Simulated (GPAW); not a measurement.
# Mg/Au(110): work function by functional and basis

Aim: the work function of both faces of Mg/Au(110), and its spread over functionals and bases.

Method: GPAW, PAW setups; slab in vacuum, relaxation, in the first sound run; inputs show where later runs differ, in GPAW 26.7.0.

## Step 1: Set-up

The cell holds 6 atoms: 5 Au and 1 Mg. Its edges and angles: a = 4.080 Å, b = 2.885 Å, c = 25.259 Å, α = 90.0°, β = 90.0°, γ = 90.0°. Vacuum lies along c.

## Step 2: Relaxation

Forces are removed first; all later runs use this geometry. The lowest 3 atoms are held at bulk positions and keep their forces.

Contents of run.py:

```python
import json
import numpy as np
from ase import Atoms
from ase.constraints import FixAtoms
from ase.optimize import BFGS
from gpaw import GPAW, PW

slab = Atoms(
    ['Au', 'Au', 'Au', 'Au', 'Au', 'Mg'],
    positions=[
        [0.00000, 0.00000, 9.00000],
        [2.04000, 1.44250, 10.44250],
        [0.00000, 0.00000, 11.88500],
        [2.04000, 1.44250, 13.32749],
        [0.00000, 0.00000, 14.76999],
        [2.04000, 1.44250, 16.25894]],
    cell=[[4.08, 0.0, 0.0], [0.0, 2.885, 0.0], [0.0, 0.0, 25.25894]],
    pbc=[True, True, False])

slab.calc = GPAW(mode=PW(400), xc='PBE', kpts={'size': (8, 11, 1), 'gamma': True},
                 occupations={'name': 'fermi-dirac', 'width': 0.1}, nbands='200%',
                 convergence={'density': 1e-05}, maxiter=200,
                 poissonsolver={'dipolelayer': 'xy'},
                 symmetry={'tolerance': 1e-3, 'extra_ids': [1, 1, 1, 0, 0, 0]}, txt='slab.txt')
result = {}
slab.set_constraint(FixAtoms([0, 1, 2]))
path = []
opt = BFGS(slab, maxstep=0.2)
opt.attach(lambda: path.append((slab.get_potential_energy(), slab.positions.tolist(), slab.get_forces().tolist())))
result['relaxed'] = bool(opt.run(fmax=0.03, steps=40))
result['path'] = path
energy = slab.get_potential_energy()
fermi = slab.calc.get_fermi_level()
v = slab.calc.get_electrostatic_potential().mean((0, 1)) - fermi
n = slab.calc.get_pseudo_density().mean((0, 1))
L = slab.cell[2, 2]
z = np.arange(len(v)) * L / len(v)
low, high = slab.positions[:, 2].min(), slab.positions[:, 2].max()
below, above = np.interp([low - 6.8, high + 6.8], z, v)
slopes = [np.interp(x, z, np.gradient(v, z)) for x in (low - 6.8, high + 6.8)]
eps = np.array([[slab.calc.get_eigenvalues(k, s) for k in range(len(slab.calc.get_ibz_k_points()))]
                for s in range(slab.calc.get_number_of_spins())]) - fermi
top, bottom = eps[eps < 0].max(), eps[eps > 0].min()
dipole = slab.get_dipole_moment()[2]
print(f'energy {energy:.4f} eV, Fermi level {fermi:.4f} eV, dipole {dipole:.5f} e A')
print(f'potential 6.8 A off the faces, from the Fermi level: lower {below:.4f} eV, upper {above:.4f} eV')
print(f'slope of the potential there: lower {slopes[0]:.5f}, upper {slopes[1]:.5f} eV/A')
print(f'nearest levels on the mesh: {top:.4f} and {bottom:.4f} eV')
print('magnetic moment', round(slab.get_magnetic_moment(), 3))
result.update(energy=energy, fermi=fermi, dipole=dipole, below=below, above=above, slopes=slopes, edges=[top, bottom],
              z=z.tolist(), v=v.tolist(), n=n.tolist(), positions=slab.positions.tolist(),
              forces=slab.get_forces(apply_constraint=False).tolist(), moments=slab.get_magnetic_moments().tolist())
json.dump(result, open('result.json', 'w'))
```

The run is started by

```console
$ OMP_NUM_THREADS=1 OPENBLAS_NUM_THREADS=1 python run.py
```

The log of the run:

```text
Step          Energy          fmax
BFGS:    0      -16.578159        1.365277
BFGS:    1      -16.606472        1.268883
BFGS:    2      -16.792791        0.436530
BFGS:    3      -16.821649        0.216193
BFGS:    4      -16.823066        0.196717
BFGS:    5      -16.825715        0.205236
BFGS:    6      -16.829740        0.231883
BFGS:    7      -16.834078        0.218472
BFGS:    8      -16.836535        0.169625
BFGS:    9      -16.837872        0.164592
BFGS:   10      -16.839436        0.135650
BFGS:   11      -16.841199        0.084350
BFGS:   12      -16.842364        0.045371
BFGS:   13      -16.842691        0.012106
energy -16.8082 eV, Fermi level 0.4659 eV, dipole 0.11618 e A
potential 6.8 A off the faces, from the Fermi level: lower 5.0034 eV, upper 3.2118 eV
slope of the potential there: lower -0.00001, upper 0.00001 eV/A
nearest levels on the mesh: -0.0231 and 0.0208 eV
magnetic moment 0.0
```

Run time: 43 min. Hardware: 1 thread of Arm Neoverse V2, shared host; peak memory 0.41 GiB.

The steps of the relaxation:

```tsv
step	energy less that of the first step (eV)	largest force (eV/Å)
1	0.0000	1.3653
2	-0.0282	1.2689
3	-0.2149	0.4365
4	-0.2453	0.2162
5	-0.2469	0.1967
6	-0.2498	0.2052
7	-0.2539	0.2319
8	-0.2580	0.2185
9	-0.2599	0.1696
10	-0.2609	0.1646
11	-0.2623	0.1356
12	-0.2640	0.0843
13	-0.2653	0.0454
14	-0.2658	0.0121
```

The atoms that moved most (Å):

```tsv
atom	dx	dy	dz	length
Au5	0.000	0.000	0.430	0.430
Au4	0.000	0.000	0.121	0.121
Mg6	0.000	0.000	0.031	0.031
```

The relaxed structure:

```cif
data_structure
_symmetry_space_group_name_H-M 'P 1'
_symmetry_Int_Tables_number 1
_cell_length_a 4.0800
_cell_length_b 2.8850
_cell_length_c 25.2589
_cell_angle_alpha 90.000
_cell_angle_beta 90.000
_cell_angle_gamma 90.000
_cell_volume 297.32
loop_
_atom_site_label
_atom_site_type_symbol
_atom_site_fract_x
_atom_site_fract_y
_atom_site_fract_z
_atom_site_occupancy
Au1 Au 0.00000 0.00000 0.35631 1
Au2 Au 0.50000 0.50000 0.41342 1
Au3 Au 0.00000 0.00000 0.47053 1
Au4 Au 0.50000 0.50000 0.53244 1
Au5 Au 0.00000 0.00000 0.60176 1
Mg6 Mg 0.50000 0.50000 0.64491 1
```

This step gave:

| Property | Result |
| --- | --- |
| dipole along the normal | 0.1162 e·Å |
| levels nearest the Fermi level on the mesh | -0.02315, 0.02083 eV from the Fermi level |
| upper work function | 3.212 eV |
| lower work function | 5.003 eV |

The electrostatic potential energy of an electron (without an applied field's), less the Fermi level, planar mean oscillates, so the rows of the table below give means over windows of 1.58 Å about each position, cut where the curve ends. Its maxima inside the range that stand out by 2 % of the span (Å: eV): 2.8: 5.00, 9.7: -5.96, 11.2: -6.25, 12.6: -4.60, 14.3: -2.58. Its minima: 9.1: -12.7, 10.4: -13.5, 11.9: -13.4, 13.5: -13.1, 15.3: -15.0.

Table of electrostatic potential energy of an electron (without an applied field's), less the Fermi level, planar mean by z; means over each step:

```tsv
z (Å)	electrostatic potential energy of an electron (without an applied field's), less the Fermi level, planar mean (eV)
0.79	4.90
2.37	5.00
3.95	5.00
5.53	5.00
7.11	4.58
8.69	-6.24
10.27	-9.48
11.85	-9.20
13.43	-8.41
15.01	-9.56
16.59	-4.51
18.17	2.60
19.75	3.19
21.33	3.21
22.91	3.21
24.49	3.27
```

The pseudo valence density, planar mean oscillates, so the rows of the table below give means over windows of 0.5 Å about each position, cut where the curve ends. Its maxima inside the range that stand out by 2 % of the span (Å: e/Å³): 9.05: 0.815, 10.52: 0.832, 11.79: 0.819, 13.47: 0.819, 15.16: 0.825, 16.21: 1.24. Its minima: 9.68: 0.490, 11.16: 0.488, 12.63: 0.428, 14.31: 0.353, 15.79: 0.526.

Pseudo valence density, planar mean against z; means over each step:

```tsv
z (Å)	pseudo valence density, planar mean (e/Å³)
5.5	1.2e-4
6.0	4.7e-4
6.5	0.00177
7.0	0.00749
7.5	0.0310
8.0	0.135
8.5	0.421
9.0	0.741
9.5	0.566
10.0	0.600
10.5	0.775
11.0	0.548
11.5	0.626
12.0	0.745
12.5	0.483
13.0	0.550
13.5	0.740
14.0	0.459
14.5	0.403
15.0	0.696
15.5	0.662
16.0	0.851
16.5	0.814
17.0	0.135
17.5	0.0321
18.0	0.0137
18.5	0.00535
19.0	0.00188
19.5	6.9e-4
20.0	2.4e-4
20.5	8.2e-5
```

The relaxation lowered the energy of the cell by 0.266 eV (energies extrapolated to zero smearing; the optimiser's log prints free energies). The largest force left on a free atom is 0.012 eV/Å.

## Step 3: Plane waves, PBE

With the geometry fixed, the planar mean of the potential gives the vacuum level on each side.

This step: GPAW, PAW setups; slab in vacuum (GPAW 26.7.0).

Edit run.py of step 2 so:

```diff
@@ -3,4 +3,2 @@
 from ase import Atoms
-from ase.constraints import FixAtoms
-from ase.optimize import BFGS
 from gpaw import GPAW, PW
@@ -13,5 +11,5 @@
         [0.00000, 0.00000, 11.88500],
-        [2.04000, 1.44250, 13.32749],
-        [0.00000, 0.00000, 14.76999],
-        [2.04000, 1.44250, 16.25894]],
+        [2.04000, 1.44250, 13.44881],
+        [-0.00000, -0.00000, 15.19985],
+        [2.04000, 1.44250, 16.28987]],
     cell=[[4.08, 0.0, 0.0], [0.0, 2.885, 0.0], [0.0, 0.0, 25.25894]],
@@ -23,10 +21,4 @@
                  poissonsolver={'dipolelayer': 'xy'},
-                 symmetry={'tolerance': 1e-3, 'extra_ids': [1, 1, 1, 0, 0, 0]}, txt='slab.txt')
+                 symmetry={'tolerance': 1e-3}, txt='slab.txt')
 result = {}
-slab.set_constraint(FixAtoms([0, 1, 2]))
-path = []
-opt = BFGS(slab, maxstep=0.2)
-opt.attach(lambda: path.append((slab.get_potential_energy(), slab.positions.tolist(), slab.get_forces().tolist())))
-result['relaxed'] = bool(opt.run(fmax=0.03, steps=40))
-result['path'] = path
 energy = slab.get_potential_energy()
```

The log of the run:

```text
energy -16.8082 eV, Fermi level 0.4660 eV, dipole 0.11621 e A
potential 6.8 A off the faces, from the Fermi level: lower 5.0034 eV, upper 3.2115 eV
slope of the potential there: lower -0.00001, upper 0.00003 eV/A
nearest levels on the mesh: -0.0232 and 0.0208 eV
magnetic moment 0.0
```

The job ended after 5.5 min (1 thread; peak memory 0.4 GiB).

This step gave:

* levels nearest the Fermi level on the mesh: -0.02316, 0.02084 eV from the Fermi level

The electrostatic potential energy of an electron (without an applied field's), less the Fermi level, planar mean oscillates, so the rows of the table below give means over windows of 1.58 Å about each position, cut where the curve ends. Its maxima inside the range that stand out by 2 % of the span (Å: eV): 2.6: 5.00, 9.7: -5.96, 11.2: -6.25, 12.6: -4.60, 14.3: -2.58. Its minima: 9.1: -12.7, 10.4: -13.5, 11.9: -13.4, 13.5: -13.1, 15.3: -15.0.

Table of electrostatic potential energy of an electron (without an applied field's), less the Fermi level, planar mean by z; means over each step:

(Unchanged from step 2.)

The pseudo valence density, planar mean oscillates, so the rows of the table below give means over windows of 1 Å about each position, cut where the curve ends. Its maxima inside the range that stand out by 2 % of the span (Å: e/Å³): 9.1: 0.815, 10.5: 0.832, 11.8: 0.819, 13.5: 0.819, 15.2: 0.825, 16.2: 1.24. Its minima: 9.7: 0.490, 11.2: 0.488, 12.6: 0.428, 14.3: 0.353, 15.8: 0.526.

Table of pseudo valence density, planar mean by z; means over each step:

```tsv
z (Å)	pseudo valence density, planar mean (e/Å³)
5	3.9e-5
6	5.7e-4
7	0.00940
8	0.158
9	0.655
10	0.628
11	0.601
12	0.677
13	0.579
14	0.498
15	0.641
16	0.836
17	0.222
18	0.0149
19	0.00215
20	2.7e-4
21	3.3e-5
```

Force by atom:

```tsv
atom	x (eV/Å)	y (eV/Å)	z (eV/Å)	size
Au1	0.000	0.000	-0.165	0.165
Au2	0.000	0.000	-0.516	0.516
Au3	0.000	0.000	0.675	0.675
Au4	0.000	0.000	0.006	0.006
Au5	0.000	0.000	0.012	0.012
Mg6	0.000	0.000	-0.012	0.012
```

The potential is flat to 3.0e-5 eV/Å where it is read, so the vacuum is wide enough.

## Step 4: Self-consistent run: xc = "vdW-DF2"

The same geometry under vdW-DF2, to see how far the functional moves the levels against the vacuum (the van der Waals functionals take revPBE setups).

Edit run.py of step 3 so:

```diff
@@ -17,3 +17,3 @@
 
-slab.calc = GPAW(mode=PW(400), xc='PBE', kpts={'size': (8, 11, 1), 'gamma': True},
+slab.calc = GPAW(mode=PW(400), xc='vdW-DF2', kpts={'size': (8, 11, 1), 'gamma': True},
                  occupations={'name': 'fermi-dirac', 'width': 0.1}, nbands='200%',
```

The log of the run:

```text
energy -838.0556 eV, Fermi level 0.3377 eV, dipole 0.12146 e A
potential 6.8 A off the faces, from the Fermi level: lower 5.3961 eV, upper 3.5234 eV
slope of the potential there: lower -0.00003, upper 0.00027 eV/A
nearest levels on the mesh: -0.0005 and 0.0204 eV
magnetic moment 0.0
```

Wall time 12 min (1 thread); peak memory 0.57 GiB.

Numbers from this step:

* dipole along the normal: 0.1215 e·Å
* levels nearest the Fermi level on the mesh: -4.76e-4, 0.02035 eV from the Fermi level
* upper work function: 3.523 eV
* lower work function: 5.396 eV

The electrostatic potential energy of an electron (without an applied field's), less the Fermi level, planar mean oscillates, so the rows of the table below give means over windows of 1.58 Å about each position, cut where the curve ends. Its maxima inside the range that stand out by 2 % of the span (Å: eV): 2.4: 5.40, 9.7: -6.23, 11.2: -6.57, 12.6: -4.91, 14.3: -2.89. Its minima: 9.1: -12.9, 10.4: -13.8, 11.9: -13.8, 13.5: -13.4, 15.3: -15.2.

Electrostatic potential energy of an electron (without an applied field's), less the Fermi level, planar mean against z; means over each step:

```tsv
z (Å)	electrostatic potential energy of an electron (without an applied field's), less the Fermi level, planar mean (eV)
0.79	5.29
2.37	5.40
3.95	5.40
5.53	5.39
7.11	4.90
8.69	-6.30
10.27	-9.79
11.85	-9.53
13.43	-8.72
15.01	-9.82
16.59	-4.53
18.17	2.80
19.75	3.49
21.33	3.52
22.91	3.52
24.49	3.59
```

The pseudo valence density, planar mean oscillates, so the rows of the table below give means over windows of 0.5 Å about each position, cut where the curve ends. Its maxima inside the range that stand out by 2 % of the span (Å: e/Å³): 9.05: 0.815, 10.52: 0.831, 11.79: 0.819, 13.47: 0.820, 15.16: 0.825, 16.21: 1.24. Its minima: 9.68: 0.490, 11.16: 0.489, 12.63: 0.428, 14.31: 0.353, 15.79: 0.527.

Pseudo valence density, planar mean against z; means over each step:

z (Å), pseudo valence density, planar mean (e/Å³) and a bar:
```
      5.0       0.00 
      5.5       0.00 
      6.0       0.00 
      6.5       0.00 
      7.0       0.01 
      7.5       0.03 #
      8.0       0.14 #####
      8.5       0.42 ###############
      9.0       0.74 ##########################
      9.5       0.56 ####################
     10.0       0.60 #####################
     10.5       0.77 ###########################
     11.0       0.55 ###################
     11.5       0.63 ######################
     12.0       0.74 ##########################
     12.5       0.48 #################
     13.0       0.55 ###################
     13.5       0.74 ##########################
     14.0       0.46 ################
     14.5       0.40 ##############
     15.0       0.70 #########################
     15.5       0.66 #######################
     16.0       0.85 ##############################
     16.5       0.81 #############################
     17.0       0.14 #####
     17.5       0.03 #
     18.0       0.01 
     18.5       0.01 
     19.0       0.00 
     19.5       0.00 
     20.0       0.00 
     20.5       0.00
```

Force by atom:

```tsv
atom	x (eV/Å)	y (eV/Å)	z (eV/Å)	size
Au1	0.00	0.00	-1.41	1.41
Au2	0.00	0.00	-0.80	0.80
Au3	0.00	0.00	0.95	0.95
Au4	0.00	0.00	0.24	0.24
Au5	0.00	0.00	0.59	0.59
Mg6	0.00	0.00	0.43	0.43
```

The upper face's work function is 3.523 eV, against 3.212 eV in the first plane-wave PBE run at this geometry.

## Step 5: OptPBE vdW: xc = "optPBE-vdW"

The same geometry under optPBE-vdW, to see how far the functional moves the levels against the vacuum (the van der Waals functionals take revPBE setups).

Edit run.py of step 4 so:

```diff
@@ -17,3 +17,3 @@
 
-slab.calc = GPAW(mode=PW(400), xc='vdW-DF2', kpts={'size': (8, 11, 1), 'gamma': True},
+slab.calc = GPAW(mode=PW(400), xc='optPBE-vdW', kpts={'size': (8, 11, 1), 'gamma': True},
                  occupations={'name': 'fermi-dirac', 'width': 0.1}, nbands='200%',
```

The log of the run:

```text
energy -102.8187 eV, Fermi level 0.3645 eV, dipole 0.11593 e A
potential 6.8 A off the faces, from the Fermi level: lower 5.1838 eV, upper 3.3961 eV
slope of the potential there: lower -0.00001, upper 0.00002 eV/A
nearest levels on the mesh: -0.0033 and 0.0074 eV
magnetic moment 0.0
```

Elapsed: 4.5 min, on 1 thread; peak memory 0.57 GiB.

Numbers from this step:

* dipole along the normal: 0.1159 e·Å
* levels nearest the Fermi level on the mesh: -0.003305, 0.007448 eV from the Fermi level
* upper work function: 3.396 eV
* lower work function: 5.184 eV

The upper face's work function is 3.396 eV, against 3.212 eV in the first plane-wave PBE run at this geometry.

## Step 6: Self-consistent run: xc = "LDA"

The same geometry under LDA, to see how far the functional moves the levels against the vacuum.

Edit run.py of step 5 so:

```diff
@@ -17,3 +17,3 @@
 
-slab.calc = GPAW(mode=PW(400), xc='optPBE-vdW', kpts={'size': (8, 11, 1), 'gamma': True},
+slab.calc = GPAW(mode=PW(400), xc='LDA', kpts={'size': (8, 11, 1), 'gamma': True},
                  occupations={'name': 'fermi-dirac', 'width': 0.1}, nbands='200%',
```

The log of the run:

```text
energy -22.5936 eV, Fermi level 0.1454 eV, dipole 0.13180 e A
potential 6.8 A off the faces, from the Fermi level: lower 5.4105 eV, upper 3.3790 eV
slope of the potential there: lower 0.00001, upper 0.00004 eV/A
nearest levels on the mesh: -0.0271 and 0.0219 eV
magnetic moment 0.0
```

Elapsed: 6.3 min, on 1 thread; peak memory 0.4 GiB.

This step gave:

- dipole along the normal: 0.1318 e·Å
- levels nearest the Fermi level on the mesh: -0.02711, 0.02190 eV from the Fermi level
- upper work function: 3.379 eV
- lower work function: 5.411 eV

The upper face's work function is 3.379 eV, against 3.212 eV in the first plane-wave PBE run at this geometry.

## Step 7: Self-consistent run: xc = "revPBE"

The same geometry under revPBE, to see how far the functional moves the levels against the vacuum.

Edit run.py of step 6 so:

```diff
@@ -17,3 +17,3 @@
 
-slab.calc = GPAW(mode=PW(400), xc='LDA', kpts={'size': (8, 11, 1), 'gamma': True},
+slab.calc = GPAW(mode=PW(400), xc='revPBE', kpts={'size': (8, 11, 1), 'gamma': True},
                  occupations={'name': 'fermi-dirac', 'width': 0.1}, nbands='200%',
```

The log of the run:

```text
energy -14.3755 eV, Fermi level 0.5765 eV, dipole 0.11160 e A
potential 6.8 A off the faces, from the Fermi level: lower 4.8437 eV, upper 3.1226 eV
slope of the potential there: lower -0.00001, upper 0.00001 eV/A
nearest levels on the mesh: -0.0238 and 0.0228 eV
magnetic moment 0.0
```

It took 7.2 min on 1 thread; peak memory 0.4 GiB.

This step gave:

* dipole along the normal: 0.1116 e·Å
* levels nearest the Fermi level on the mesh: -0.02377, 0.02277 eV from the Fermi level
* upper work function: 3.123 eV
* lower work function: 4.844 eV

The upper face's work function is 3.123 eV, against 3.212 eV in the first plane-wave PBE run at this geometry.

## Step 8: Self-consistent run: xc = "RPBE"

The same geometry under RPBE, to see how far the functional moves the levels against the vacuum.

Edit run.py of step 7 so:

```diff
@@ -17,3 +17,3 @@
 
-slab.calc = GPAW(mode=PW(400), xc='revPBE', kpts={'size': (8, 11, 1), 'gamma': True},
+slab.calc = GPAW(mode=PW(400), xc='RPBE', kpts={'size': (8, 11, 1), 'gamma': True},
                  occupations={'name': 'fermi-dirac', 'width': 0.1}, nbands='200%',
```

The log of the run:

```text
energy -13.8893 eV, Fermi level 0.5964 eV, dipole 0.11062 e A
potential 6.8 A off the faces, from the Fermi level: lower 4.8250 eV, upper 3.1190 eV
slope of the potential there: lower -0.00001, upper 0.00001 eV/A
nearest levels on the mesh: -0.0232 and 0.0218 eV
magnetic moment 0.0
```

Run time: 4.6 min. Hardware: 1 thread; peak memory 0.4 GiB.

This step gave:

```
dipole along the normal                    : 0.1106 e·Å
levels nearest the Fermi level on the mesh : -0.02320, 0.02178 eV from the Fermi level
upper work function                        : 3.119 eV
lower work function                        : 4.825 eV
```

The upper face's work function is 3.119 eV, against 3.212 eV in the first plane-wave PBE run at this geometry.

[end of part 1 of 2]

[Logs are printed without paths, hosts, clocks, repeated set-up lines and the standing remarks that a program may print on its own settings, such as how far it seeks lower states.]

[Hosts, paths, dates, database ids (printed as entryN), source tags and the programs' standing remarks are cut or masked in the printed files.]
